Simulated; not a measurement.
**Coordination and ¹⁷⁷Hf quadrupole coupling in Hf3N4 under strain**

Cell: a COD entry, relaxed with PBE at fixed cell and then changed (z compressed by 3 %, ions relaxed).

```yaml
crystal:
  lattice:
    - [-3.35050, 3.35050, 3.24999]
    - [3.35050, -3.35050, 3.24999]
    - [3.35050, 3.35050, -3.24999]
  atoms:
    - { symbol: Hf, position: [0.25000, 0.62062, 0.37062] }
    - { symbol: Hf, position: [0.37938, 0.25000, 0.62938] }
    - { symbol: Hf, position: [0.75000, 0.87938, 0.12938] }
    - { symbol: Hf, position: [0.12062, 0.75000, 0.87062] }
    - { symbol: Hf, position: [0.62500, 0.37500, 0.25000] }
    - { symbol: Hf, position: [0.87500, 0.12500, 0.75000] }
    - { symbol: N, position: [0.14111, 0.13936, 0.13957] }
    - { symbol: N, position: [0.86064, 0.50021, 0.00175] }
    - { symbol: N, position: [0.49979, 0.00154, 0.36043] }
    - { symbol: N, position: [0.99846, 0.85889, 0.49825] }
    - { symbol: N, position: [0.35889, 0.49846, 0.99825] }
    - { symbol: N, position: [0.63936, 0.64111, 0.63957] }
    - { symbol: N, position: [0.00021, 0.36064, 0.50175] }
    - { symbol: N, position: [0.50154, 0.99979, 0.86043] }
```

Atoms are numbered from 1 in the order listed; like atoms form one site, named after its first atom.

Method: Kohn–Sham DFT, PBE, plane waves and PAW, scalar-relativistic, 420 eV cutoff, Γ-centred 6×6×6 k-points, Fermi–Dirac smearing 0.02 eV.

Q(¹⁷⁷Hf) = 3365 mb.

Problem. Rank these Hf sites by |C_Q|, smallest first.
A. Hf1: 8 N at 2.17–2.44 Å
B. Hf5: 8 N at 2.23–2.36 Å

Solution. B (1189 MHz, η = 0.00), A (2162 MHz, η = 0.46).

An axis of threefold or higher order runs through Hf5, so V_zz lies along it and η is zero. Like point charges on the first shell alone (each adding as 1/d³) would give the same order.

Without spin–orbit coupling the gradients at and beside Hf can be off by some per cent, at some sites by more. At this changed cell the PBE pressure is 12 GPa.

The run behind this (14 atoms in its input) needed 63 s (wall time) on 4 threads of Arm Neoverse V1, with a peak memory of 1.1 GiB. The command was `dft run input.yaml --threads 4 --pin off --max-ram 8192MiB --backend cpu --events-out ev --progress --plain --runs-dir out`. The host was shared, so the time is rough. The program was a development build.
